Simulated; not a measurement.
**Notes on LuBOs3**

```
CELL_PARAMETERS angstrom
5.30124 0.03941 -0.07481
-2.61649 4.60686 0.03978
-0.04202 0.00154 3.18840
ATOMIC_POSITIONS crystal
B 0.65024 0.32463 0.05417
Os 0.47243 0.95821 0.55931
Os 0.48678 0.48069 0.60767
Os 0.03975 0.53532 0.53476
Lu 0.95663 0.99955 0.98564
```

Single point with RPBE, no spin polarisation. Cutoff 420 eV, PAW datasets, 4×4×6 Γ-centred k mesh, fermi-dirac filling (width 0.1 eV).

Q: What happens at the Fermi level?

A: It is a metal, with about 3.8 states/eV a cell as the mean within 0.25 eV of the Fermi level, mostly Os d (82 %).

Q: Which atom feels the largest force, and which way?

A: The largest is on Os4: 3.87 eV/Å, components (-2.62, -2.82, 0.32). It makes 167° with the line to a nearest neighbour, Os2 at 2.30 Å, pointing away from it.

Q: Is it stable against the elements?

A: 0.15 eV an atom against the elements' usual phases (free molecules for gases, crystals otherwise, with no correction for O₂ or N₂), so at this geometry it isn't bound against them. Relaxing would lower it.

Q: Is the cell too large or too small?

A: The pressure is 4.1 GPa (compression positive), so with the atoms held at these fractions the cell would first expand; the forces are large, so a full relaxation may end otherwise. The principal stresses -12.1, 10.3, 14.0 GPa differ, so its shape would change too.

Origin: a cell with a point defect, so it need not be a known compound. Caveats: many states at the Fermi level without spin polarisation, so a magnetic state may lie lower; the k mesh is coarse if the cell is a metal; atoms or cell far from equilibrium; forces of this functional can be a tenth off on these datasets.

Run time: the run behind this (5 atoms in its input) needed 30 s of wall time on 2 threads of Arm Neoverse N1, with a peak memory of 0.42 GiB. Command: `dft run input.yaml --threads 2 --pin off --max-ram 2560MiB --backend cpu --events-out ev --progress --plain --runs-dir out`. The host was shared, so the time is rough. The program was a development build.
